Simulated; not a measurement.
All numbers below come from DFT PBE, scalar-relativistic, plane waves, PAW, and for the lanthanide a 4f-in-core norm-conserving potential. All cells share a 630 eV cutoff and Γ-centred k meshes spaced about 0.3 Å⁻¹ or finer (0.25 for metals, 2π included). No spin polarisation.

Relaxed structures of DyBe, with energies over the first row. Coordination counts all near atoms (those within 1.25 times the shortest distance at each site; a plus sign parts nearer from farther groups).

```json
{"#": "1", "form": "P6_3/mmc", "sites": "Dy 2c; Be 2a", "V (Å³/atom)": "19.8", "coordination": "Dy 6+6, Be 2", "ΔE (meV/atom)": "0"}
{"#": "2", "form": "caesium chloride type, Pm-3m", "sites": "Dy 1a; Be 1b", "V (Å³/atom)": "19.6", "coordination": "Dy 8+6, Be 8+6", "ΔE (meV/atom)": "47"}
```

A further structure, relaxed alike:

```
CELL_PARAMETERS angstrom
4.71785 0.00000 0.00000
-2.35892 4.08578 0.00000
0.00000 0.00000 4.03249
ATOMIC_POSITIONS crystal
Dy 0.33333 0.66667 0.25000
Dy 0.66667 0.33333 0.75000
Be 0.00000 0.00000 0.25000
Be 0.00000 0.00000 0.75000
```

Task: Place it among the others.

Result: It is the lowest, 50 meV/atom below row 1, with space group P6_3/mmc (No. 194) and 19.4 Å³/atom. Counting all near atoms, this cell has Dy 3+12, Be 2 and row 1 has Dy 6+6, Be 2. Dy has 3 Be at 2.72 Å, 6 Be at 3.39 Å, 6 Dy at 3.39 Å and 2 Dy at 4.03 Å; around Be lie 2 Be at 2.02 Å and 3 Dy at 2.72 Å.

With atoms moved at random, row 2 and the further cell came back. Row 1 had no clear such test and can be a saddle point. Some types were kept out of the candidates beforehand, so the set may lack a known form.

The lanthanide is trivalent by construction, without f bands, f moments or other valences.

Wall times, where recorded: PBE cell relaxation (3 runs, 2 to 4 atoms), 22 s to 4.6 min each on one thread; PBE phonon run, 10 min on 3 threads. They ran on Intel Xeon Platinum 8375C (Ice Lake). Launch command of the longest: `dft run input.yaml --threads 3 --pin off --max-ram 8448MiB --backend cpu --events-out ev --progress --plain --runs-dir out`. This isn't a like-for-like benchmark. The hosts were shared with other jobs. The program was a development build.
